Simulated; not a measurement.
The elements of this relaxed trial crystal are hidden behind letters.

```
lattice vectors (Å)
   0.0000    3.2658    3.2658
   3.2658    0.0000    3.2658
   3.2658    3.2658    0.0000
fractional positions
X 0.2500 0.2500 0.2500
X 0.7500 0.7500 0.7500
Z 0.0000 0.0000 0.0000
```

These are results of an electronic-structure code, DFT PBE, scalar-relativistic, plane waves, PAW, not measurements. Plane waves to 420 eV, a 12×12×12 mesh through Γ for the 3-atom cell and 0.10 eV Gaussian smearing; no spin polarisation.

- Space group: Fm-3m (No. 225)
- Conventional cell: a = 6.532 Å
- Volume per atom: 23.22 Å³
- Density: 5.11 g/cm³
- Formation energy: +0.09 eV/atom
- Gap on the 12×12×12 mesh of the 3-atom cell: 0 eV (a metal)

Energies are uncorrected and count from the elements' standard states at the same level.

Question: X is a p-block element of period 4 and Z is a p-block element of period 4. Which elements are they?

Answer: X = Ga, Z = As, so the formula is Ga2As, here in the anti-fluorite type. Density times volume gives a mean mass of 5.11 × 23.22/1.6605 = 71.5 u per atom, and this set has 71.5 u. Around Ga lie 4 As at 2.83 Å and 6 Ga at 3.27 Å; As has 8 Ga at 2.83 Å. Other sets within the hints have nearly the same mass, so mass alone doesn't settle it; this one was computed.

An odd number of electrons in the primitive cell allows no gap without spin; a larger cell or a magnetic state could open one. The cell is a metal run without spin; a magnetic state may lie lower. Symmetry constrained the relaxation, so the result can be a saddle point. Another cell of Ga2As relaxed alike, in C2/m, lies 115 meV/atom lower, so this cell isn't the stable form at this level.

Wall times, where recorded: PBE single point (3 atoms), 0.64 s; PBE cell relaxation (3 runs, 3 to 6 atoms), 5 s to 2.6 min each. They ran on one thread of AMD EPYC 9R45 (Zen 5). Launch command: `dft run input.yaml --threads 1 --pin off --max-ram 2560MiB --backend cpu --events-out ev --progress --plain --runs-dir out`. Each time covers all that its run computed. The hosts were shared, and the program was a development build.
